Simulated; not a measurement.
# CsNi (P1): convergence with wavefunction cutoff

Aim: find how far wavefunction cutoff must go before the results for CsNi settle, at PBE. This setting moves, with any that are tied to it; all else stays.

Everything below comes from runs of the program. Logs are shortened: lines on timing, memory, paths and dates and some standing lists are left out, and cuts for length are marked.

**1. The cell of the first run**

The typed cell holds 2 atoms: a = 4.414 Å, b = 4.414 Å, c = 4.414 Å, α = 119.60°, β = 119.60°, γ = 90.69°.

The cell was built by a generator and needn't be a form met in nature.

The cell isn't the ideal one: atoms moved at random, drawn with an rms of 0.05 Å.

**2. With wavefunction cutoff 200 eV**

input.yaml

```yaml
crystal:
  lattice:
    - [-2.22024565, 2.22024565, 3.1025247]
    - [2.22024565, -2.22024565, 3.1025247]
    - [2.22024565, 2.22024565, -3.1025247]
  atoms:
    - { symbol: Cs, position: [0.502861, 0.497019, -0.005613] }
    - { symbol: Ni, position: [0.003356, 0.011675, 0.005157], spin: 1.0 }
hamiltonian:
  xc: pbe
  pseudopotentials: { kind: paw }
magnetization:
  spin_polarized: true
kpoints:
  mp_grid: { grid: [5, 5, 6] }
scf:
  occupations: { method: methfessel_paxton, width: 0.1 }
output:
  forces: true
  stress: true
  eigenvalues: true
basis:
  ecutwfc: "200 eV"
```

Potentials or basis: built-in PAW.

The run is started by

```console
$ dft run input.yaml --threads 2 --pin off --max-ram 5632MiB --backend cpu --events-out ev --progress --plain --runs-dir out
```

Run time: 12 s. Hardware: 2 threads of Arm Neoverse N1, shared host; peak memory 0.34 GiB.

What came out:

| Property | Result |
| --- | --- |
| Free energy | -11493.4554 eV |
| Pressure | 1.7 GPa |
| Largest force | 0.050 eV/Å |
| Band gap on the k mesh | none (metal or under the smearing width) |
| Net moment | 0.20 μB per cell |
| Absolute moment | 0.21 μB per cell |
| Site moments | Cs +0.01; Ni +0.18 μB |

**3. With wavefunction cutoff 250 eV**

input.yaml, as its differences from that of step 2:

```diff
@@ -22,2 +22,2 @@
 basis:
-  ecutwfc: "200 eV"
+  ecutwfc: "250 eV"
```

Potentials or basis: built-in PAW.

The run is started by

```console
$ dft run input.yaml --threads 2 --pin off --max-ram 5632MiB --backend cpu --events-out ev --progress --plain --runs-dir out
```

Wall time 13 s (2 threads of Arm Neoverse N1, shared host); peak memory 0.38 GiB.

Results:

```yaml
Free_energy: -11505.4786 eV
Pressure: 2.9 GPa
Largest_force: 0.052 eV/Å
Band_gap_on_the_k_mesh: none (metal or under the smearing width)
Net_moment: 0.58 μB per cell
Absolute_moment: 0.60 μB per cell
Site_moments: Cs +0.02; Ni +0.53 μB
```

**4. With wavefunction cutoff 300 eV**

input.yaml, as its differences from that of step 3:

```diff
@@ -22,2 +22,2 @@
 basis:
-  ecutwfc: "250 eV"
+  ecutwfc: "300 eV"
```

The run is started by

```console
$ dft run input.yaml --threads 2 --pin off --max-ram 5632MiB --backend cpu --events-out ev --progress --plain --runs-dir out
```

It took 16 s on 2 threads of Arm Neoverse N1, shared host; peak memory 0.41 GiB.

Results:

```
Free energy            : -11507.4410 eV
Pressure               : 2.9 GPa
Largest force          : 0.067 eV/Å
Band gap on the k mesh : none (metal or under the smearing width)
Net moment             : 0.62 μB per cell
Absolute moment        : 0.65 μB per cell
Site moments           : Cs +0.02; Ni +0.60 μB
```

**5. With wavefunction cutoff 350 eV**

input.yaml, as its differences from that of step 4:

```diff
@@ -22,2 +22,2 @@
 basis:
-  ecutwfc: "300 eV"
+  ecutwfc: "350 eV"
```

The run is started by

```console
$ dft run input.yaml --threads 2 --pin off --max-ram 5632MiB --backend cpu --events-out ev --progress --plain --runs-dir out
```

Wall time 23 s (2 threads of Arm Neoverse N1, shared host); peak memory 0.43 GiB.

What came out:

```
Free energy            : -11507.6764 eV
Pressure               : 3.0 GPa
Largest force          : 0.066 eV/Å
Band gap on the k mesh : none (metal or under the smearing width)
Net moment             : 0.63 μB per cell
Absolute moment        : 0.66 μB per cell
Site moments           : Cs +0.02; Ni +0.61 μB
```

**6. With wavefunction cutoff 400 eV**

input.yaml, as its differences from that of step 5:

```diff
@@ -22,2 +22,2 @@
 basis:
-  ecutwfc: "350 eV"
+  ecutwfc: "400 eV"
```

Potentials or basis: built-in PAW.

The run is started by

```console
$ dft run input.yaml --threads 2 --pin off --max-ram 5632MiB --backend cpu --events-out ev --progress --plain --runs-dir out
```

Run time: 26 s. Hardware: 2 threads of Arm Neoverse N1, shared host; peak memory 0.46 GiB.

The run converged. Its results:

| Property | Result |
| --- | --- |
| Free energy | -11507.6885 eV |
| Pressure | 3.0 GPa |
| Largest force | 0.066 eV/Å |
| Band gap on the k mesh | none (metal or under the smearing width) |
| Net moment | 0.63 μB per cell |
| Absolute moment | 0.66 μB per cell |
| Site moments | Cs +0.02; Ni +0.61 μB |

**7. With wavefunction cutoff 450 eV**

input.yaml, as its differences from that of step 6:

```diff
@@ -22,2 +22,2 @@
 basis:
-  ecutwfc: "400 eV"
+  ecutwfc: "450 eV"
```

The run is started by

```console
$ dft run input.yaml --threads 2 --pin off --max-ram 5632MiB --backend cpu --events-out ev --progress --plain --runs-dir out
```

It took 33 s on 2 threads of Arm Neoverse N1, shared host; peak memory 0.49 GiB.

The run converged. Its results:

```yaml
Free_energy: -11507.6894 eV
Pressure: 3.0 GPa
Largest_force: 0.066 eV/Å
Band_gap_on_the_k_mesh: none (metal or under the smearing width)
Net_moment: 0.63 μB per cell
Absolute_moment: 0.66 μB per cell
Site_moments: Cs +0.02; Ni +0.61 μB
```

**8. With wavefunction cutoff 500 eV**

input.yaml, as its differences from that of step 7:

```diff
@@ -22,2 +22,2 @@
 basis:
-  ecutwfc: "450 eV"
+  ecutwfc: "500 eV"
```

The run is started by

```console
$ dft run input.yaml --threads 2 --pin off --max-ram 5632MiB --backend cpu --events-out ev --progress --plain --runs-dir out
```

It took 42 s on 2 threads of Arm Neoverse N1, shared host; peak memory 0.53 GiB.

Results (log left out):

* Free energy: -11507.6904 eV
* Pressure: 3.0 GPa
* Largest force: 0.066 eV/Å
* Band gap on the k mesh: none (metal or under the smearing width)
* Net moment: 0.63 μB per cell
* Absolute moment: 0.66 μB per cell
* Site moments: Cs +0.02; Ni +0.61 μB

**9. With wavefunction cutoff 600 eV**

input.yaml, as its differences from that of step 8:

```diff
@@ -22,2 +22,2 @@
 basis:
-  ecutwfc: "500 eV"
+  ecutwfc: "600 eV"
```

Potentials or basis: built-in PAW.

The run is started by

```console
$ dft run input.yaml --threads 2 --pin off --max-ram 5632MiB --backend cpu --events-out ev --progress --plain --runs-dir out
```

Wall time 51 s (2 threads of Arm Neoverse N1, shared host); peak memory 0.59 GiB.

It converged, with:

* Free energy: -11507.6908 eV
* Pressure: 3.0 GPa
* Largest force: 0.066 eV/Å
* Band gap on the k mesh: none (metal or under the smearing width)
* Net moment: 0.63 μB per cell
* Absolute moment: 0.66 μB per cell
* Site moments: Cs +0.02; Ni +0.61 μB

**10. With wavefunction cutoff 800 eV**

input.yaml, as its differences from that of step 9:

```diff
@@ -22,2 +22,2 @@
 basis:
-  ecutwfc: "600 eV"
+  ecutwfc: "800 eV"
```

Potentials or basis: built-in PAW.

The run is started by

```console
$ dft run input.yaml --threads 2 --pin off --max-ram 5632MiB --backend cpu --events-out ev --progress --plain --runs-dir out
```

The log of the run:

```text
Warning: RAYON_NUM_THREADS=2 ignored (pool sized by the plan → 2); use --threads N
Engine: dft, aarch64-unknown-linux-gnu
Pseudopotentials: kind: paw
Pseudopotential: Cs, paw, valence charge 9, recommended cutoff 420 eV (normal), Cs.paw
Pseudopotential: Ni, paw, valence charge 18, recommended cutoff 420 eV (normal), Ni.paw
Functional definition: PBE
  parameter kappa = 0.804
  parameter beta = 0.06672455060314922
  exchange = pbe_x(kappa = kappa, mu = beta*pi^2/3)
  correlation = pbe_c(beta = beta)
Crystal: 2 atoms, lattice volume = 61.175 Å³
Basis set: ecut = 800 eV, 3135 PW (Γ), exchange–correlation on 90×90×90 points (8 copies of the dense FFT grid, shifted against one another)
Bands: 18, of which v1, the nominal top of the filled ones, is band 14 counted from 1 (13 counted from 0)
Symmetry: 1 space group operations
Space group: P1 (ITA 1), of the structure as read, at distance tolerance 3.9e-5 Å
Magnetic group: BNS 1.1 (UNI 1), of the structure as read, at distance tolerance 3.9e-5 Å
k-points: 76 of 150 (time reversal used)
Non-local potential: Cs, projectors of the file, l = 0: 3, l = 1: 2, l = 2: 2, l = 3: 2
Non-local potential: Ni, projectors of the file, l = 0: 3, l = 1: 2, l = 2: 3, l = 3: 1
PAW form: soft (Blöchl's): semilocal exchange-correlation on the pseudo side does not see the compensation charge
PAW one-centre angular grid: Cs, 194 points (default); XC on 64 Gauss nodes
PAW one-centre angular grid: Ni, 590 points (default); XC on 64 Gauss nodes
Initial density: superposition of atomic densities (chi_scale 0.1, normalization cell, long waves kept (reshape's long-wave potential 0.00 eV rms))
Starting moments: Σ|m| = 1 μB on 1 of 2 sites
Initial wavefunctions: pseudopotential atomic-orbital guess
Functional: x = pbe(κ = 0.804, μ = 0.2195149727645171), c = pbe(β = 0.06672455060314922)
SCF iter   1: F=—  HF=-11506.858634 eV  |F-HF|=—  |Δ(HF+E_count)|=         —  Δρ=4.17e-2 (↑1.64e-2 ↓4.17e-2)  dr2=1.49e0  dr2_m=1.19e-1  M=1.039 μB ∫|m|=1.279 μB  β_m=0.30  ethr=3.10e-3  ⟨swp⟩=5.4  Hψ=13525  notcnv=0
Mixer restart at iter 1: flushing history
preconditioner: auto → Kerker (q_TF=auto, 2.381 Å⁻¹)  [metal: Δε(μ)=0.002 eV  Ē_g=6.631 eV  σ=0.100 eV  W_gap=0.01  n_scr=14 (ndim 8)  ℏωp=19.6 eV  f_vac=0.000  D(μ)=8.14/eV (n_scr^D=112)]
[... 28 lines left out ...]
Spin contamination: 0.0161 ħ² per cell (⟨S²⟩ above its minimum at these occupations)
Per-site moments (μB) at R_I (Å): [(0.019169965128620833, 1.2743930220205328), (0.6108520927298762, 1.2743930220205328)]
Free energy (F): -11507.691217 eV
Harris-Foulkes:  -11507.691217 eV  (|F-HF|=4.55e-11)
Internal energy: -11507.688276 eV  (E = F + TS)
E sigma→0 (E₀):  -11507.690482 eV
Entropy (-TS):   -0.002941 eV (-1.471 meV/atom)
Fermi energy:    7.894403 eV
Step filling:    the computed levels leave a gap of 0.0004 eV = 0.0 smearing widths at the electron count; against every level under it full and every level over it empty, smearing changes F+E_penalty+E_count by -2.338 meV and its σ→0 estimate by -1.603 meV
--- Per-component energies (eV) ---
  E_band       = -468.612289
  E_kinetic    = 430.012289
  E_local      = -5440.588887  (includes V_loc(G=0)·N_el)
  E_nonlocal   = 680.514896
  E_hartree    = 2331.935198
  E_xc         = -256.796232
  E_vxc        = -232.775596  (∫ρ·V_xc dr)
  E_paw        = -6709.281875  (= ΣΔE_a)
  E_vpaw       = -569.645681  (= ΣTr[D̂ρ^β])
  E_aug_tail   = 0.000075  (compensation charges beyond the density's cutoff)
  E_ewald      = -2543.483740
  E_smearing   = -0.002941  (= −TS)
  E_closure    = -0.000000  (closes the sum)
  Σ components = -11507.691217   (vs F -11507.691217, Δ=0.00e0)
--- Forces (eV/Å), atoms counted from 1 ---
  atom   1  Cs     0.06312880    -0.00893780     0.01519435
  atom   2  Ni    -0.06312883     0.00893790    -0.01519434
  max |Σ_I F_I| component: 1.05e-7 eV/Å
--- Stress (GPa, compression-positive) ---
        2.922218      -0.023861       0.001634
       -0.023861       2.938790       0.005069
        0.001634       0.005070       3.019831
  P = ⅓ Tr σ = 2.9603 GPa (29.603 kbar)
--- Band table (eV; the first three rows and the last of 152) ---
  k-point 0 ↑: bands = ["-94.2550", "-54.7148", "-54.7031", "-54.6701", "-14.0044", "-0.4868", "-0.4694", "-0.4614", "5.2885", "6.5791", "6.6318", "6.8731", "6.8916", "6.9208", "12.6681", "12.6854", "12.7272", "14.1173"]
  k-point 1 ↑: bands = ["-94.2550", "-54.7148", "-54.7031", "-54.6701", "-13.9664", "-0.8309", "-0.5923", "-0.5682", "5.9628", "6.6099", "6.7868", "6.9691", "7.0332", "7.0570", "11.1409", "11.8412", "12.4164", "12.4530"]
  k-point 2 ↑: bands = ["-94.2550", "-54.7148", "-54.7031", "-54.6701", "-13.8918", "-1.3126", "-0.7879", "-0.7522", "6.4249", "6.6092", "6.6720", "7.2162", "7.2226", "7.2448", "10.4967", "11.0675", "12.7937", "12.8968"]
  k-point 75 ↓: bands = ["-93.6225", "-54.0867", "-54.0817", "-54.0578", "-13.8820", "-1.3292", "-0.7640", "-0.7095", "6.9835", "7.1204", "7.4964", "7.5193", "7.5943", "8.0343", "9.9313", "11.0728", "12.0653", "13.1917"]
```

Run time: 66 s. Hardware: 2 threads of Arm Neoverse N1, shared host; peak memory 0.68 GiB.

Results:

| Property | Result |
| --- | --- |
| Free energy | -11507.6912 eV |
| Pressure | 3.0 GPa |
| Largest force | 0.066 eV/Å |
| Band gap on the k mesh | none (metal or under the smearing width) |
| Net moment | 0.63 μB per cell |
| Absolute moment | 0.66 μB per cell |
| Site moments | Cs +0.02; Ni +0.61 μB |

**11. Result**

| wavefunction cutoff | energy less the tightest run, at zero smearing (meV/atom) | pressure (GPa) | largest force (eV/Å) | absolute moment (μB) | SCF cycles | CPU time (s) | peak memory (GiB) |
| --- | --- | --- | --- | --- | --- | --- | --- |
| 200 eV | 7117.44 | 1.73 | 0.050 | 0.21 | 19 | 22 | 0.34 |
| 250 eV | 1106.28 | 2.86 | 0.052 | 0.60 | 19 | 26 | 0.38 |
| 300 eV | 125.08 | 2.91 | 0.067 | 0.65 | 18 | 32 | 0.41 |
| 350 eV | 7.39 | 2.96 | 0.066 | 0.66 | 18 | 45 | 0.43 |
| 400 eV | 1.35 | 2.96 | 0.066 | 0.66 | 18 | 50 | 0.46 |
| 450 eV | 0.92 | 2.96 | 0.066 | 0.66 | 18 | 65 | 0.49 |
| 500 eV | 0.41 | 2.96 | 0.066 | 0.66 | 19 | 82 | 0.53 |
| 600 eV | 0.23 | 2.96 | 0.066 | 0.66 | 18 | 100 | 0.59 |
| 800 eV | 0.00 | 2.96 | 0.066 | 0.66 | 19 | 130 | 0.68 |

Against the tightest run, the energy stays within 1 meV/atom from 450 eV on; the pressure stays within 0.1 GPa from 300 eV on; the largest force stays within 0.005 eV/Å from 300 eV on; the absolute moment stays within 0.02 μB from 300 eV on. The tightest run that finished is the yardstick and may itself not be fully converged.
